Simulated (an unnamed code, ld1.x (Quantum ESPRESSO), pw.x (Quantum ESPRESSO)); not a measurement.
## From atom to crystal: PAW potential for Pd

```json
{"Element": "Pd (Z = 46)", "Generator": "ld1.x (Quantum ESPRESSO) 7.5", "Type": "PAW", "Functional": "LDA (PW92)", "Relativity": "scalar-relativistic", "Frozen core": "[Kr]", "Valence charge": "10", "Reference configuration": "4d9.5 5s0 5p0 (charge +0.5)", "Partial waves": "5s (bound, empty): rcut 1.70, rcutus 2.00 bohr; 5s channel at 1.05 Ry: rcut 1.70, rcutus 2.00 bohr; 5p (bound, empty): rcut 2.75, rcutus 3.70 bohr; 5p channel at 1.45 Ry: rcut 2.75, rcutus 3.70 bohr; 4d (bound): rcut 1.15, rcutus 1.60 bohr; 4d channel at -0.15 Ry: rcut 1.15, rcutus 1.60 bohr", "Local potential": "all-electron potential smoothed inside 1.25 bohr (lloc = -2)", "Core correction": "Bessel-smoothed model core, default radius (core density twice the valence density)", "Augmentation charge": "BESSEL, radius 1.10 bohr"}
```

Atomic tests: configuration tests: 3 of 9 tests not solved or not reliable; lowest eigenvalue of the overlap operator: -0.04 (s channel); it is negative, so in a basis up to 400 Ry S is not positive definite.

Crystal test: fcc Pd in pw.x 7.5, no spin, 15³ k-points, Fermi–Dirac smearing 0.01 Ry, cutoffs 85/680 Ry. The lattice is a test structure that the element need not adopt, and mesh and smearing are coarse.

pw.x input:

```
&control
  calculation='scf', prefix='x', pseudo_dir='./', outdir='./tmp', tstress=.true., disk_io='low'
/
&system
  ibrav=0, nat=1, ntyp=1, ecutwfc=85, ecutrho=680, nbnd=12,
  occupations='smearing', smearing='fd', degauss=0.01
/
&electrons
  conv_thr=1e-09, mixing_beta=0.4, electron_maxstep=70
/
ATOMIC_SPECIES
Pd 1.0 Pd.UPF
CELL_PARAMETERS angstrom
  0.00000000 1.92348506 1.92348506
  1.92348506 0.00000000 1.92348506
  1.92348506 1.92348506 0.00000000
ATOMIC_POSITIONS crystal
Pd 0.0000 0.0000 0.0000
K_POINTS automatic
15 15 15 0 0 0
```

```bash
pw.x < Pd.scf.in > Pd.scf.out
```

How does the run end?

Failed (cdiaghg: S matrix not positive definite). The atomic test gives a lowest overlap eigenvalue of -0.04 in the s channel. The largest radius (3.70 bohr) exceeds half the bond length (2.57 bohr), so the spheres overlap, which is one possible source of error among others. The ghost test of this file was not conclusive. Its overlap operator is not positive definite. Atomic configuration tests: 3 of 9 tests not solved or not reliable. The logarithmic derivative shows an extra or strongly shifted pseudo pole above the reference energy (p near 0.53 Ry). The log shows:

```
Message from routine setup:
     using ibrav=0 with symmetry is DISCOURAGED, use correct ibrav instead
     lattice parameter (alat)  =       5.1405  a.u.
     unit-cell volume          =      96.0490 (a.u.)^3
     number of electrons       =        10.00
     number of Kohn-Sham states=           12
     kinetic-energy cutoff     =      85.0000  Ry
     charge density cutoff     =     680.0000  Ry
     scf convergence threshold =      1.0E-09
     Exchange-correlation= SLA  PW   NOGX NOGC
     number of k points=   120  Fermi-Dirac smearing, width (Ry)=  0.0100
     iteration #  1     ecut=    85.00 Ry     beta= 0.40
     Error in routine cdiaghg (45):
     S matrix not positive definite
```
